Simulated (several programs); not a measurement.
**What each method gives for CdI2 (CdCl2 type)**

CdI2 (CdCl2 type), relaxed with r2SCAN+rVV10 in the unnamed code, was computed with several methods. The symmetry is R-3m (No. 166, trigonal); conventional cell a = 4.251 Å, c = 20.679 Å, 35.95 Å³ an atom. Cd has 6 I at 2.99 Å; I has 3 Cd at 2.99 Å. Spin-unpolarised throughout. Whether this structure exists isn't addressed.

```cif
data_structure
_symmetry_space_group_name_H-M 'R-3m:H'
_symmetry_Int_Tables_number 166
_cell_length_a 4.2505
_cell_length_b 4.2505
_cell_length_c 20.6789
_cell_angle_alpha 90.000
_cell_angle_beta 90.000
_cell_angle_gamma 120.000
_cell_volume 323.55
loop_
_atom_site_label
_atom_site_type_symbol
_atom_site_symmetry_multiplicity
_atom_site_Wyckoff_symbol
_atom_site_fract_x
_atom_site_fract_y
_atom_site_fract_z
_atom_site_occupancy
Cd1 Cd 3 a 0.00000 0.00000 0.00000 1
I1 I 6 c 0.00000 0.00000 0.25034 1
```

Gaps and times are for a single point on this cell; volume and bulk modulus come from each method's own relaxation or energy curve at fixed shape, which is too stiff where a cell has free coordinates or axes. Times are rough, from shared hosts (Arm Neoverse V2; Intel Xeon Processor @ 2.70GHz). A double dagger marks a value from a curve with shape and coordinates held. A star marks a curve whose lowest point is an end point. PM6 (MOPAC), PM7 (MOPAC), GFN1-xTB (tblite), GFN2-xTB (tblite) treat a cluster of cells at its zone centre, which samples few k points: where these miss a band edge, the gap comes out too large for that reason alone. Gaps from k meshes are read at a limited set of points (mesh, symmetry points, PBE's band edges), so each method's own least gap may be somewhat smaller. xTB and the PM methods were fitted mostly to molecules, and can miss a solid's gap by electronvolts. Minimal bases can be far off for gaps. Times of the plane-wave ladder aren't listed, since it ran on unlike processors and cards. Curves at held shape can't give the bulk modulus of a layered or molecular crystal, so none is listed. GLLB-SC's gap includes the derivative discontinuity. G0W0 is at finite bands, cutoff and mesh. d marks a direct gap, i an indirect one (no mark: not told apart), a dash a value that wasn't computed or didn't pass its checks.

| method | kind | gap (eV) | own volume (Å³/atom) | bulk modulus (GPa) | atoms computed | processor time |
| --- | --- | --- | --- | --- | --- | --- |
| PBE-D3(BJ) | semilocal | – | 35.63 | – | 3 | – |
| r2SCAN+rVV10 | semilocal | – | 35.95 | – | 3 | – |
| PBE-D4 | semilocal | – | 35.53 | – | 3 | – |
| light PBE (260 eV and a coarse mesh) | light plane-wave | 2.07 i | – | – | 3 | 1.7 s |
| GFN1-xTB (tblite) | tight binding | 3.23 | 38.15‡ | – | cluster | – |
| GFN2-xTB (tblite) | tight binding | 4.28 | 39.65*‡ | – | cluster | – |
| PBE/single zeta (GPAW) | small basis | 2.54 i | – | – | 3 | – |
| PM6 (MOPAC) | semi-empirical | 4.20 | – | – | cluster | – |
| PBE | semilocal | 2.07 i | – | – | 3 | – |
| LDA | semilocal | 1.87 i | – | – | 3 | – |
| PBE/SZV (CP2K) | small basis | 2.81 i | – | – | 3 | – |
| PM7 (MOPAC) | semi-empirical | 6.29 | 36.70‡ | – | cluster | – |
| r2SCAN | semilocal | 2.50 i | – | – | 3 | – |
| PBE/DZVP (CP2K) | small basis | 2.14 i | 38.43‡ | – | 3 | – |
| GLLB-SC (GPAW) | model potential | 3.30 | – | – | 3 | – |
| PBE+SOC | semilocal | 1.78 i | – | – | 3 | – |
| G0W0@PBE (120 eV screening cutoff) | many-body | 3.22 | – | – | 3 | – |

Against r2SCAN (2.50 eV) and with closed or daggered gaps left aside, the nearest gap at the points sampled is that of PBE/single zeta (GPAW) (+0.04 eV) and the farthest that of PM7 (MOPAC) (+3.79 eV). r2SCAN is only a yardstick of convenience: semilocal gaps usually lie below measured ones, which GLLB-SC and hybrids aim to mend.

Only the rows marked +SOC include spin-orbit coupling.
